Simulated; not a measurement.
All numbers below come from an electronic-structure code, DFT PBE, scalar-relativistic, plane waves, PAW. Settings: cutoff 420 eV, Γ-centred meshes spaced at most about 0.3 Å⁻¹, and about 0.25 Å⁻¹ or finer for metals (2π included), Gaussian smearing. No spin polarisation in the final relaxations.

Temperature and zero-point effects are left out.

Two relaxed structures of TiSeS:

A.

```
Ti Se S
1.0
     3.44149    0.00000    0.00000
     0.00000    3.44149    0.00000
     0.00000    0.00000    5.04530
Ti Se S
1 1 1
Direct
  0.50000 0.50000 0.00000
  0.50000 0.50000 0.50000
  0.00000 0.00000 0.00000
```

B.

```
Ti Se S
1.0
     3.41635    0.00000    0.00000
    -1.70817    2.95864    0.00000
     0.00000    0.00000   13.85039
Ti Se S
2 2 2
Direct
  0.00000 0.00000 0.00000
  0.66667 0.33333 0.50000
  0.33333 0.66667 0.61836
  0.33333 0.66667 0.38164
  0.66667 0.33333 0.10765
  0.66667 0.33333 0.89235
```

Question: Which would you expect to be lower, and how large is the difference?

Answer: B is lower, by 185 meV/atom. A has space group P4/mmm (No. 123), 19.9 Å³/atom and no gap on its mesh; B has space group P-6m2 (No. 187), 23.3 Å³/atom and a gap of 0.16 eV. Counting S or Se atoms around Ti (for each partner element, those within 1.25 times its shortest distance or 1.15 times the sum of covalent radii, where it is the nearest in units of that sum or under 1.3), A and B both have Ti 6. Both come from invented guesses.

No dispersion correction is applied, so the spacing and binding between layers, chains or molecules are poorly described (P-6m2), and this can change margins and order among such cells. Kohn–Sham gaps at this level usually fall short of measured ones. Cells relaxed within their symmetry can be saddle points.

Run times: of two of the runs behind this (PBE cell relaxation; inputs of 3 to 6 atoms), the shorter needed 3.4 min of wall time and the longer 3.6 min, on one thread of Intel Xeon at 2.5 GHz (Skylake/Cascade Lake). Launch command: `dft run input.yaml --threads 1 --pin off --max-ram 2560MiB --backend cpu --events-out ev --progress --plain --runs-dir out`. The hosts were shared, and the program was a development build.
